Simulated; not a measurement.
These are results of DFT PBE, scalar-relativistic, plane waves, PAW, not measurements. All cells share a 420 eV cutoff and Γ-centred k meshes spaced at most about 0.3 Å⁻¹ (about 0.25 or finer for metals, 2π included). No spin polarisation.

These are static total energies at zero pressure.

Question: Which of these relaxed structures of Li₄Zr₃O is the lowest in energy?
A. Space group I4/mmm (No. 139), tetragonal, a = 3.170 Å, c = 29.690 Å. Li on its first site has 4 Li at 2.90 Å, 4 Li at 3.17 Å and 4 Zr at 3.20 Å; Li on its second site has 12 Li at 2.90–3.17 Å; around Zr on a site of symmetry 4mm lie 1 O at 2.30 Å, 8 Zr at 3.17–3.21 Å and 4 Li at 3.20 Å; around O lie 6 Zr at 2.24–2.30 Å; 1 more site not described.
B. Space group P4/mmm (No. 123), tetragonal, a = 3.252 Å, c = 12.347 Å. Li is surrounded by 2 O at 1.99 Å, 5 Li at 2.29–2.30 Å, 8 Li at 3.25 Å and 2 Zr at 3.31 Å; Zr on a site of symmetry 4mm has 8 Zr at 3.15–3.25 Å and 4 Li at 3.31 Å; Zr on a site of symmetry 4/mmm has 12 Zr at 3.15–3.25 Å; O has 8 Li at 1.99 Å.
C. Space group P3m1 (No. 156), trigonal, a = 3.207 Å, c = 17.735 Å. Li on its first site is surrounded by 9 Li at 3.07–3.21 Å and 3 Zr at 3.13 Å; Li on its second site has 9 Li at 3.08–3.21 Å and 3 Zr at 3.24 Å; Zr on its first site is surrounded by 3 O at 2.32 Å, 3 Li at 3.13 Å and 9 Zr at 3.21–3.30 Å; around O lie 6 Zr at 2.27–2.32 Å; 4 more sites not described.
D. Space group C2/m (No. 12), monoclinic, a = 10.472 Å, b = 3.017 Å, c = 9.288 Å, β = 92.4°. Li on its first site has 2 O at 1.92 Å, 1 Li at 2.38 Å, 4 Li at 2.64–2.69 Å, 2 Li at 3.02 Å, 2 Li at 3.45 Å and 2 Zr at 3.52 Å; Li on its second site is surrounded by 1 O at 1.85 Å, 4 Li at 2.64–2.69 Å, 2 Li at 3.02 Å and 5 Zr at 3.23–3.30 Å; around Zr on a site of symmetry m lie 7 Zr at 2.96–3.11 Å, 3 Li at 3.23–3.30 Å and 2 Li at 3.52 Å; O is surrounded by 6 Li at 1.85–1.92 Å; 1 more site not described.

Answer: A. The next of these, C, lies 39 meV/atom higher. Counting Li or Zr atoms around O (for each partner element, those within 1.25 times its shortest distance or 1.15 times the sum of covalent radii, where it is the nearest in units of that sum or under 1.3): A has O 6; C has O 6; D has O 6; B has O 8. All come from invented guesses.

For metals, differences of a few meV/atom aren't resolved. Cells relaxed within their symmetry can be saddle points. Some structure types and database cells were kept out of the candidates from the start, so a known form may be missing.
